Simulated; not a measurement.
Geometry optimisation: input, command and trajectory.

```yaml
crystal:
  lattice:
    - [0.0, 2.8965423241, 2.8965423241]
    - [2.8965423241, 0.0, 2.8965423241]
    - [2.8965423241, 2.8965423241, 0.0]
  atoms:
    - { symbol: Fe, position: [0.5, 0.5, 0.5], spin: 2.92 }
    - { symbol: Fe, position: [0.25, 0.25, 0.25], spin: 2.09 }
    - { symbol: Fe, position: [0.75, 0.75, 0.75], spin: 2.09 }
    - { symbol: P, position: [0.0, 0.0, 0.0] }
basis:
  ecutwfc: 420
kpoints:
  mp_grid: { grid: [6, 6, 6] }
hamiltonian:
  xc: pbe
scf:
  occupations: { method: gaussian, width: 0.1 }
  lower_state_search: "off"
output:
  forces: true
  stress: true
  eigenvalues: true
  populations: true
magnetization:
  spin_polarized: true
relax:
  adjacent_minimum: "off"
  f_tol: 0.04
  max_steps: 70
  cell: { stress_tol: 0.4 }
```

```bash
dft run input.yaml --threads 1 --pin off --max-ram 2560MiB --backend cpu --events-out ev --progress --plain --runs-dir out
```

These are results of DFT PBE, scalar-relativistic, plane waves, PAW, not measurements.

Of 5 frames 5 are shown, positions in Å and forces in eV/Å; the SCF threshold varies from step to step. Steps run on the plane waves of an earlier cell, with a Pulay correction in the pressure. The basis is chosen afresh for the last frame, the zero of the energies, and at times for earlier ones too; energy and pressure step there, also at an unchanged geometry.

```xyz
4
Lattice="0.0000 2.8965 2.8965 2.8965 0.0000 2.8965 2.8965 2.8965 0.0000" Properties=species:S:1:pos:R:3:forces:R:3 pbc="T T T" step=1 free_energy_over_end_meV_per_atom=90.88 pressure_GPa=-17.19
Fe    2.8965    2.8965    2.8965    0.0000    0.0000    0.0000
Fe    1.4483    1.4483    1.4483    0.0000    0.0000    0.0000
Fe    4.3448    4.3448    4.3448    0.0000    0.0000    0.0000
P     0.0000    0.0000    0.0000    0.0000    0.0000    0.0000
4
Lattice="0.0000 2.8303 2.8303 2.8303 0.0000 2.8303 2.8303 2.8303 0.0000" Properties=species:S:1:pos:R:3:forces:R:3 pbc="T T T" step=2 free_energy_over_end_meV_per_atom=21.57 pressure_GPa=-9.88
Fe    2.8303    2.8303    2.8303    0.0000    0.0000    0.0000
Fe    1.4152    1.4152    1.4152    0.0000    0.0000    0.0000
Fe    4.2455    4.2455    4.2455    0.0000    0.0000    0.0000
P     0.0000    0.0000    0.0000    0.0000    0.0000    0.0000
4
Lattice="0.0000 2.7497 2.7497 2.7497 0.0000 2.7497 2.7497 2.7497 0.0000" Properties=species:S:1:pos:R:3:forces:R:3 pbc="T T T" step=3 free_energy_over_end_meV_per_atom=5.88 pressure_GPa=7.14
Fe    2.7497    2.7497    2.7497    0.0000    0.0000    0.0000
Fe    1.3749    1.3749    1.3749    0.0000    0.0000    0.0000
Fe    4.1246    4.1246    4.1246    0.0000    0.0000    0.0000
P     0.0000    0.0000    0.0000    0.0000    0.0000    0.0000
4
Lattice="0.0000 2.7778 2.7778 2.7778 0.0000 2.7778 2.7778 2.7778 0.0000" Properties=species:S:1:pos:R:3:forces:R:3 pbc="T T T" step=4 free_energy_over_end_meV_per_atom=-0.77 pressure_GPa=-0.20
Fe    2.7778    2.7778    2.7778    0.0000    0.0000    0.0000
Fe    1.3889    1.3889    1.3889    0.0000    0.0000    0.0000
Fe    4.1667    4.1667    4.1667    0.0000    0.0000    0.0000
P     0.0000    0.0000    0.0000    0.0000    0.0000    0.0000
4
Lattice="0.0000 2.7778 2.7778 2.7778 0.0000 2.7778 2.7778 2.7778 0.0000" Properties=species:S:1:pos:R:3:forces:R:3 pbc="T T T" step=5 free_energy_over_end_meV_per_atom=0.00 pressure_GPa=-0.15
Fe    2.7778    2.7778    2.7778    0.0000    0.0000    0.0000
Fe    1.3889    1.3889    1.3889    0.0000    0.0000    0.0000
Fe    4.1667    4.1667    4.1667    0.0000    0.0000    0.0000
P     0.0000    0.0000    0.0000    0.0000    0.0000    0.0000
```

The start puts this composition into another compound's structure type, which needn't suit it. At the end the space group is Fm-3m (tolerance 0.05 Å).

The run took 25 s on 1 thread of Arm Neoverse V1, with other jobs on the host, peak memory 0.35 GiB.

The k mesh is coarse. Only parallel moments were tried here.